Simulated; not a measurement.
An input:

```yaml
crystal:
  lattice:
    - [2.2595922788, 0.0, 0.0]
    - [0.0, 2.2595922788, 0.0]
    - [0.0, 0.0, 2.2595922788]
  atoms:
    - { symbol: Mn, position: [0.0, 0.0, 0.0] }
hamiltonian:
  xc: r2scan
  pseudopotentials:
    kind: paw
    paw:
      Mn: "pseudopotentials/Mn.paw"
basis:
  ecutwfc: 500
  fft_grid_basis: typed
kpoints:
  mp_grid: { grid: [23, 23, 23], shift: [0, 0, 0] }
magnetization:
  spin_polarized: false
scf:
  occupations: { method: fermi_dirac, width: 0.1 }
```

Output

```
Engine: dft, x86_64-unknown-linux-gnu
Pseudopotentials: kind: paw
Pseudopotential: Mn, paw, valence charge 15, recommended cutoff 500 eV (meta_gga) 
Functional definition: r2SCAN
  parameter k0 = 0.174
  parameter k1 = 0.065
  parameter a1 = 4.9479
  exchange = r2scan_x(k0 = k0, k1 = k1, a1 = a1)
  correlation = r2scan_c
Crystal: 1 atoms, lattice volume = 11.537 Å³
Basis set: ecut = 500 eV, 257 PW (Γ), exchange–correlation on 72×72×72 points (64 copies of the dense FFT grid, shifted against one another)
Bands: 12, of which v1, the nominal top of the filled ones, is band 8 counted from 1 (7 counted from 0)
Symmetry: 48 space group operations
Space group: Pm-3m (ITA 221), of the structure as read, at distance tolerance 2.3e-5 Å
k-points: 364 of 12167
Non-local potential: Mn, projectors of the file, l = 0: 3, l = 1: 2, l = 2: 3, l = 3: 1
PAW form: soft (Blöchl's): semilocal exchange-correlation on the pseudo side does not see the compensation charge
PAW frozen core: Mn, regenerated for the run's functional (the file was generated under x = pbe(κ = 0.804, μ = 0.2195149727645171), c = pbe(β = 0.06672455060314922))
PAW one-centre angular grid: Mn, 590 points (default); XC on 160 Gauss nodes
Initial density: superposition of atomic densities (neutral atoms: chi_scale 0, normalization atom), corrected by the library's trained network
Initial wavefunctions: pseudopotential atomic-orbital guess
Functional: x = r2scan, c = r2scan; τ floored in thin density (d = 2e-4 eV/Å³)
SCF iter   1: F=—  HF=-3902.509273 eV  |F-HF|=—  |Δ(HF+E_count)|=         —  Δρ=1.57e-2  dr2=1.08e-2  dr2_τ=5.99e-2  ethr=1.77e-3  ⟨swp⟩=4.3  Hψ=21149  notcnv=0
SCF iter   2: F=—  HF=-3902.570284 eV  |F-HF|=—  |Δ(HF+E_count)|=   6.10e-2  Δρ=9.41e-3  dr2=3.67e-3  dr2_τ=1.22e-4  ethr=7.23e-5  ⟨swp⟩=2.0  Hψ=10278  notcnv=0  defer=1
SCF iter   3: F=—  HF=-3902.570777 eV  |F-HF|=—  |Δ(HF+E_count)|=   4.93e-4  Δρ=4.76e-3  dr2=3.95e-4  dr2_τ=5.05e-5  ethr=2.44e-5  ⟨swp⟩=2.4  Hψ=7136  notcnv=0  defer=1
SCF iter   4: F=—  HF=-3902.571506 eV  |F-HF|=—  |Δ(HF+E_count)|=   7.30e-4  Δρ=9.05e-4  dr2=6.76e-5  dr2_τ=1.37e-6  ethr=2.63e-6  ⟨swp⟩=2.1  Hψ=5870  notcnv=0  defer=1
SCF iter   5: F=—  HF=-3902.571499 eV  |F-HF|=—  |Δ(HF+E_count)|=   7.91e-6  Δρ=1.52e-4  dr2=1.17e-6  dr2_τ=2.74e-8  ethr=4.51e-7  ⟨swp⟩=2.6  Hψ=6572  notcnv=0  defer=1
SCF iter   6: F=—  HF=-3902.571499 eV  |F-HF|=—  |Δ(HF+E_count)|=   4.91e-7  Δρ=6.89e-5  dr2=3.14e-7  dr2_τ=4.96e-9  ethr=7.81e-9  ⟨swp⟩=1.9  Hψ=4896  notcnv=0  defer=1
SCF iter   7: F=-3902.571499 eV  HF=-3902.571499 eV  |F-HF|=1.44e-9  |Δ(HF+E_count)|=   1.21e-8  Δρ=7.46e-6  dr2=3.73e-9  dr2_τ=1.73e-10  ethr=6.67e-10  ⟨swp⟩=3.0  Hψ=10445  notcnv=0
SCF 1 converged in 7 iterations: F = -3902.571499 eV  dr2 = 3.73e-9
SCF converged after 7 iterations
Free energy (F): -3902.571499 eV
Harris-Foulkes:  -3902.571499 eV  (|F-HF|=1.44e-9)
Internal energy: -3902.517258 eV  (E = F + TS)
E sigma→0 (E₀):  -3902.544378 eV
Entropy (-TS):   -0.054241 eV (-54.241 meV/atom)
Fermi energy:    18.994926 eV
--- Per-component energies (eV) ---
  E_band       = -198.165057
  E_kinetic    = 310.623343
  E_local      = -1715.400701  (includes V_loc(G=0)·N_el)
  E_nonlocal   = 241.001013
  E_hartree    = 715.543493
  E_xc         = -111.164389
  E_vxc        = -164.042530  (∫ρ·V_xc dr)
  E_paw        = -1308.705060  (= ΣΔE_a)
  E_vpaw       = -312.817546  (= ΣTr[D̂ρ^β])
  E_aug_tail   = -0.000004  (compensation charges beyond the density's cutoff)
  E_vtau       = 11.387629  (kinetic-family band-sum trace: ∫τ·v_τ [+ j·A + Jᵃ·Aᵃ] dr)
  E_ewald      = -2034.131909
  E_core_change = -0.283043  (= ΣΔE_core)
  E_smearing   = -0.054241  (= −TS)
  E_closure    = 0.000000  (closes the sum)
  Σ components = -3902.571499   (vs F -3902.571499, Δ=0.00e0)
```

Launched by

```sh
dft run input.yaml --threads 1 --pin off --max-ram 3584MiB --backend cpu --events-out ev --progress --plain --runs-dir out
```

On 1 thread of Intel(R) Xeon(R) Platinum 8259CL CPU @ 2.50GHz (Skylake/Cascade Lake) (shared host) this took about 11 s of wall time and 11 s of CPU time.
